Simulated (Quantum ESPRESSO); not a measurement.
The system is GaF.

```
CELL_PARAMETERS angstrom
0.00000 2.57696 2.57696
2.57696 0.00000 2.57696
2.57696 2.57696 0.00000
ATOMIC_POSITIONS crystal
Ga 0.25000 0.25000 0.25000
F 0.00000 0.00000 0.00000
```

The cell was built by a generator and needn't be a form met in nature.

| Quantity | Value |
| --- | --- |
| Program | Quantum ESPRESSO 7.5 |
| Task | phonons |
| Functional | revPBE |
| Potentials or basis | GBRV 1.5 PBE |
| Cutoff | 762 eV |
| Density cutoff | 6095 eV |
| k mesh | 4 × 4 × 4, shifted |
| Occupations | fermi-dirac, width 0.05 eV |
| Spin | no spin polarisation |
| Mixing beta | 0.5 |
| Most SCF iterations | 120 |
| SCF threshold | 4e-10 Ry |

The cell and the atoms were relaxed first, to 24.03 Å³/atom (a = 4.081 Å, b = 4.081 Å, c = 4.081 Å, α = 60.00°, β = 60.00°, γ = 60.00°), and the response was taken there.

The first run showed a gap, so the response started from a second, tighter run with fixed occupations.

Problem. How polar is the lattice: what are the Born charges, the two dielectric constants and the LO-TO splitting?

Solution. Born charges ±1.50 e; dielectric constants 3.61 (electrons alone) and 61.58 (static); transverse and longitudinal modes at 52 and 213 cm⁻¹.

Caveat: the potentials were made for another functional, which shifts forces and pressure; the volume moved by over 15 % at a fixed basis, so the end points are rough.

Run time: the revPBE phonon run behind this took 6.1 min of wall time on one thread of Arm Neoverse V2. The host was shared with other jobs.
